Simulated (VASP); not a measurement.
Wanted: the native input for a VASP 6.6.1 run.

```
Task                   : single point
Functional             : PBE
Potentials or basis    : VASP PAW PBE potentials, release 64 (Si, S)
Cutoff                 : 520 eV
k mesh                 : 4 × 4 × 4
Occupations            : gaussian, width 0.1 eV
Spin                   : no spin polarisation
Dipole correction      : no
Further INCAR settings : ALGO = Normal; EDIFF = 1e-06; NBANDS = 34
```

The structure of SiS2 lies in POSCAR:

```
SiS2
1.0
   -4.4081463590      4.4081463590      4.4081463590
    4.4081463590     -4.4081463590      4.4081463590
    4.4081463590      4.4081463590     -4.4081463590
Si S
3 6
Direct
    0.5000000000      0.0000000000      0.5000000000
    0.5000000000      0.5000000000      0.0000000000
    0.0000000000      0.5000000000      0.5000000000
    0.5000000000      0.7500000000      0.2500000000
    0.5000000000      0.2500000000      0.7500000000
    0.2500000000      0.7500000000      0.5000000000
    0.7500000000      0.2500000000      0.5000000000
    0.2500000000      0.5000000000      0.7500000000
    0.7500000000      0.5000000000      0.2500000000
```

The cell was built by a generator and needn't be a form met in nature.

These files were run (other wordings do the same):

INCAR

```
SYSTEM = SiS2
PREC = Accurate ; ENCUT = 520
EDIFF = 1E-6 ; ISMEAR = 0
SIGMA = 0.1 ; LREAL = .False.
LASPH = .True. ; NELM = 60
ALGO = Normal ; ISIF = 2
LWAVE = .False. ; LCHARG = .False.
GGA = PE ; NBANDS = 34
```

KPOINTS

```
Automatic mesh
0
Gamma
  4 4 4
  0 0 0
```

Potentials or basis: VASP PAW PBE potentials, release 64 (Si, S).

The run is started by

```sh
$ cat potpaw_PBE.64/Si/POTCAR potpaw_PBE.64/S/POTCAR > POTCAR
$ mpirun -np 1 vasp_std > vasp.out
```

It gave:

| Item | Value |
| --- | --- |
| Pressure | 0.1 GPa |
| Band gap on the k mesh | none (metal or under the smearing width) |

Run time: 2.7 min on 1 thread of Intel(R) Xeon(R) Platinum 8488C (Sapphire Rapids), on a shared host, peak memory 0.5 GiB.
